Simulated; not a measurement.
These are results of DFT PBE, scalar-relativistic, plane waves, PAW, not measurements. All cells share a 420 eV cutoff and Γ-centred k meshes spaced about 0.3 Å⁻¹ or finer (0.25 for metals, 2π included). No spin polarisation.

Temperature and zero-point effects are left out.

Two forms of Te₃O were relaxed alike.

A.

```
CELL_PARAMETERS angstrom
4.50738 0.00000 0.00000
0.00000 3.24244 0.00000
-1.28186 0.00000 7.67448
ATOMIC_POSITIONS crystal
Te 0.02844 0.50000 0.03800
Te 0.26101 0.50000 0.68022
Te 0.77537 0.50000 0.38154
O 0.46021 0.50000 0.11516
```

B.

```
CELL_PARAMETERS angstrom
3.72353 2.14978 5.03174
-3.72353 2.14978 5.03174
0.00000 -4.29956 5.03174
ATOMIC_POSITIONS crystal
Te 0.75292 0.99217 0.41429
Te 0.41429 0.75292 0.99217
Te 0.99217 0.41429 0.75292
Te 0.24708 0.00783 0.58571
Te 0.58571 0.24708 0.00783
Te 0.00783 0.58571 0.24708
O 0.75403 0.75403 0.75403
O 0.24597 0.24597 0.24597
```

Question: Which is lower in energy, and by how much?

Answer: A is lower, by 50 meV/atom. A has space group Pm (No. 6), 28.0 Å³/atom and no gap on its mesh; B has space group R-3 (No. 148), 30.2 Å³/atom and a gap of 0.06 eV. Counting Te atoms around O (those within 1.25 times the shortest such distance or 1.15 times the sum of covalent radii; a plus sign parts nearer from farther groups), A has O 1+1 and B has O 3. A holds Te–Te units of three or more atoms (shortest 2.92 Å); B holds Te–Te nets (shortest 2.97 Å). Both come from trial cells of a structure search.

Weakly bound directions are ill-defined at this level, which has no dispersion term (R-3), and this can change margins and order among such cells. These runs have no spin–orbit coupling, which can matter for Te. Small gaps are read on the mesh alone, and bands can cross between its points. Cells relaxed within their symmetry can be saddle points.

Time and hardware: of two of the runs behind this (PBE cell relaxation; inputs of 4 to 8 atoms), the shorter took 5.6 min of wall time and the longer 15 min, on 1 to 4 threads of Intel Xeon at 2.5 GHz (Skylake/Cascade Lake). Launch command of the longer: `dft run input.yaml --threads 1 --pin off --max-ram 2560MiB --backend cpu --events-out ev --progress --plain --runs-dir out`. The hosts were shared, and the program was a development build.
